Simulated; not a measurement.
The elements of this relaxed trial sheet are hidden behind letters. The sheet is periodic along a and b; c holds vacuum.

```
lattice vectors (Å)
   4.2966    0.0000    0.0000
  -2.1483    3.7209    0.0000
   0.0000    0.0000   44.9034
fractional positions
X 0.0000 0.0000 0.1759
X 0.0000 0.0000 0.3363
Z 0.3333 0.6667 0.2137
Z 0.6667 0.3333 0.1380
Z 0.6667 0.3333 0.3742
Z 0.3333 0.6667 0.2985
```

Theory: DFT PBE+D3(BJ), scalar-relativistic, plane waves, PAW. Settings of the last relaxation (6-atom cell): 420 eV, 6×6×1 k points, Gaussian smearing of 0.02 eV, no spin polarisation.

| Quantity | Value |
| --- | --- |
| Layer group | p-6m2 (No. 78) |
| In-plane cell | a = 4.297 Å, b = 4.297 Å, γ = 120.0° |
| Area per atom | 2.66 Å² |
| Thickness between the outermost nuclei | 10.60 Å |
| Energy over the elements | −0.732 eV/atom |
| Gap on the 6×6×1 mesh of the 6-atom cell | 2.17 eV |

Energies are uncorrected and count from the elements' standard states at the same level.

Question: X is a p-block element of period 5 and Z is a p-block element of period 4. Which elements are they?

Answer: X = Sn, Z = Br, so the formula is SnBr2. Sn at height 1.70 Å has 6 Br at 3.01 Å; Br at height 3.40 Å has 3 Sn at 3.01 Å; Br at height 0.00 Å has 3 Sn at 3.01 Å. Other elements may fit the hints; this set was computed.

Kohn–Sham gaps at this level usually fall short of measured ones. A structure relaxed within its symmetry needn't be a true minimum.

Run times: 4 of the runs behind this (inputs of 6 atoms; 1 unconverged or failed) lasted 26 s to 3.3 min of wall time each, on one thread of AMD EPYC (Zen 3). For example: PBE+D3(BJ) single point, 26 s; PBE+D3(BJ) cell relaxation (2 runs), 3.2 to 3.3 min each. Each time covers all that its run computed. The hosts were shared, so the times are rough. The program was a development build.
